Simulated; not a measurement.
All numbers below come from an electronic-structure code, DFT PBE, scalar-relativistic, plane waves, PAW. All cells share a 420 eV cutoff and Γ-centred k meshes spaced about 0.3 Å⁻¹ or finer (0.25 for metals, 2π included). No spin polarisation.

Temperature and zero-point effects are left out.

Compare these two cells of SnBi5O2, each relaxed at this level.

A.

```yaml
crystal:
  lattice:
    - [3.92238, 0.00000, 0.00000]
    - [0.00000, 3.92238, 0.00000]
    - [0.00000, 0.00000, 13.58247]
  atoms:
    - { symbol: Sn, position: [0.00000, 0.00000, 0.08628] }
    - { symbol: Bi, position: [0.50000, 0.50000, 0.90552] }
    - { symbol: Bi, position: [0.00000, 0.00000, 0.72923] }
    - { symbol: Bi, position: [0.00000, 0.00000, 0.41353] }
    - { symbol: Bi, position: [0.50000, 0.50000, 0.60063] }
    - { symbol: Bi, position: [0.50000, 0.50000, 0.28903] }
    - { symbol: O, position: [0.00000, 0.50000, 0.99789] }
    - { symbol: O, position: [0.50000, 0.00000, 0.99789] }
```

B.

```yaml
crystal:
  lattice:
    - [3.95118, 0.00000, 0.00000]
    - [0.00000, 3.95118, 0.00000]
    - [0.00000, 0.00000, 12.86215]
  atoms:
    - { symbol: Sn, position: [0.00000, 0.00000, 0.41411] }
    - { symbol: Bi, position: [0.00000, 0.00000, 0.10431] }
    - { symbol: Bi, position: [0.50000, 0.50000, 0.90394] }
    - { symbol: Bi, position: [0.00000, 0.00000, 0.72598] }
    - { symbol: Bi, position: [0.50000, 0.50000, 0.58462] }
    - { symbol: Bi, position: [0.50000, 0.50000, 0.28032] }
    - { symbol: O, position: [0.00000, 0.50000, 0.00336] }
    - { symbol: O, position: [0.50000, 0.00000, 0.00336] }
```

Problem. Which arrangement of the elements on these sites is preferred, and by what margin?

Solution. A is lower, by 70 meV/atom. The two share one framework of sites and differ in which element sits where. A has space group P4mm (No. 99), 26.1 Å³/atom and no gap on its mesh; B has space group P4mm (No. 99), 25.1 Å³/atom and no gap. Counting Bi or Sn atoms around O (for each partner element, those within 1.25 times its shortest distance or 1.15 times the sum of covalent radii, where it is the nearest in units of that sum or under 1.3), A and B both have O 4. The lower one is the more open, so pressure narrows the difference. In A, around Sn lie 4 O at 2.30 Å, 8 Bi at 3.70–3.91 Å and 4 Sn at 3.92 Å; Bi on its first site has 4 O at 2.33 Å, 4 Bi at 3.66 Å, 4 Sn at 3.70 Å and 5 Bi at 3.92–4.14 Å; around O lie 2 Sn at 2.30 Å, 2 Bi at 2.33 Å and 4 O at 2.77 Å; 4 more sites not described. In B, Sn has 4 Bi at 3.28 Å, 4 Bi at 3.55 Å, 4 Sn at 3.95 Å and 2 Bi at 3.98–4.01 Å; around Bi on its first site lie 4 O at 2.36 Å, 12 Bi at 3.60–3.95 Å and 1 Sn at 3.98 Å; O is surrounded by 4 Bi at 2.35–2.36 Å and 4 O at 2.79 Å; 4 more sites not described. Both come from invented guesses.

These runs have no spin–orbit coupling, which can matter for Bi. In P4mm at 26.1 Å³/atom, P4mm at 25.1 Å³/atom an odd number of electrons in the primitive cell allows no gap without spin; a larger cell or a magnetic state could open one.

Time and hardware: 18 of the runs behind this (inputs of 8 atoms; 2 unconverged or failed) lasted 12 s to 3.5 min of wall time each (median 67 s), on one thread of AMD EPYC 9R45 (Zen 5) or Intel Xeon 6975P-C (Granite Rapids). Launch command: `dft run input.yaml --threads 1 --pin off --max-ram 2560MiB --backend cpu --events-out ev --progress --plain --runs-dir out`. The hosts were shared, and the program was a development build.
